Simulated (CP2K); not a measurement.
## CrB under changes of volume

One of the cells (8.815 Å³/atom); the others are scaled copies at fixed shape and fractional positions:

```
Cr B
1.0
     2.92137    0.00000    0.00000
     1.46069    2.52998    0.00000
     1.46069    0.84333    2.38529
Cr B
1 1
Direct
  0.50000 0.50000 0.50000
  0.00000 0.00000 0.00000
```

The cell was built by a generator and needn't be a form met in nature.

| Quantity | Value |
| --- | --- |
| Program | CP2K 2026.2 |
| Functional | PBEsol |
| Potentials or basis | GTH_POTENTIALS Cr GTH-PBE-q14; POTENTIAL_UZH B GTH-PBE-q3; TZVP-MOLOPT-SR-GTH, TZVP-MOLOPT-PBE-GTH basis |
| Density cutoff | 6803 eV |
| k mesh | 11 × 11 × 11 |
| Occupations | fermi-dirac, width 0.01 eV |
| Spin | collinear spin, ferromagnetic start |
| Starting moments | [3.0, 0.0] μB |

| volume (Å³/atom) | energy over the lowest point (meV/atom) | pressure (GPa) |
| --- | --- | --- |
| 8.455 | ? | ? |
| 8.635 | 1.33 | 4.1 |
| 8.815 | 0.00 | -1.7 |
| 8.995 | 4.84 | -6.9 |
| 9.175 | 15.29 | -11.7 |

**Question.** What does the run at 8.455 Å³/atom give?

**Answer.** Energy over the lowest point 9.47 meV/atom; pressure 10.5 GPa.

Worked out: A Birch-Murnaghan fit of order 2 (a polynomial in V^(-2/3)) to the other rows has its minimum at 8.76 Å³/atom with B0 = V·E''(V) = 276 GPa. It gives 9.53 meV/atom at 8.455 Å³/atom, against the run's 9.47, and -dE/dV = 10.6 GPa, against 10.5.

Energies are extrapolated to zero smearing.

Caveats: the potentials were made for another functional, which shifts forces and pressure; the basis of atomic orbitals isn't converged, which shifts pressures, moduli and gaps.

Time and hardware: 5 timed runs behind this (PBEsol single point; inputs of 2 atoms) took 1.7 to 4.2 min of wall time each (median 2.7 min), on one thread of Intel Xeon 6975P-C (Granite Rapids). Launch command: `OMP_NUM_THREADS=1 cp2k.psmp -i crb_eos.inp -o crb_eos.out`. The hosts were shared with other jobs, which can slow a run.
